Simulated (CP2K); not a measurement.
## ZrAs in CP2K: the effect of Hubbard term

The system is ZrAs.

```
Zr As
1.0
     2.94855    0.00000    0.00000
    -1.47428    2.55352    0.00000
     0.00000    0.00000    5.81008
Zr As
1 1
Cartesian
  0.0000 0.0000 2.2580
  0.0000 0.0000 5.7292
```

The cell was built by a generator and needn't be a form met in nature.

Alike in all runs:

* Program: CP2K 2026.2
* Task: projected density of states
* Functional: LDA
* Potentials or basis: GTH_POTENTIALS Zr GTH-PADE-q12, As GTH-PADE-q5; DZVP-MOLOPT-SR-GTH basis
* Density cutoff: 6123 eV
* k mesh: 8 × 8 × 4
* Occupations: fermi-dirac, width 0.05 eV
* Spin: no spin polarisation
* SCF solver: diagonalisation with k points
* Quickstep method: GPW
* EPS_DEFAULT: 1.0E-10
* EPS_SCF: 1.0E-6
* MAX_SCF: 100
* SCF_GUESS: ATOMIC
* k points reduced by the point group: yes
* Mesh centred on Gamma: yes

```tsv
Hubbard term	largest force (eV/Å)
none	4.54
Zr d U = 2.0 eV	?
Zr d U = 4.0 eV	4.29
Zr d U = 6.0 eV	4.10
Zr d U = 8.0 eV	4.04
```

**Question.** What does the run with Hubbard term Zr d U = 2.0 eV give?

**Answer.** Largest force 4.42 eV/Å.

Worked out: A parabola through the other rows of the largest force, of slope -0.0708 eV/Å per eV there, gives 4.40 eV/Å, against the run's 4.42.

Caveats: the basis of atomic orbitals isn't converged, which shifts pressures, moduli and gaps; forces of over 1 eV/Å show positions far from the minimum, so gaps and moduli don't describe the material at rest; this program's U acts on Mulliken populations of all basis functions of the shell, so it isn't the U of plane-wave codes (some runs); energies scatter by some meV and the pressure isn't listed (some runs); U without spin polarisation on a metal has little footing (some runs); the U is typed as a test and isn't derived for this compound (some runs).

Timing: 5 timed runs behind this (inputs of 2 atoms) took 32 to 39 s of wall time each (median 35 s), on one thread of AMD EPYC 9R45 (Zen 5). Launch command: `OMP_NUM_THREADS=1 cp2k.psmp -i zras_pdos.inp -o zras_pdos.out`. The hosts were shared, so the times are rough.
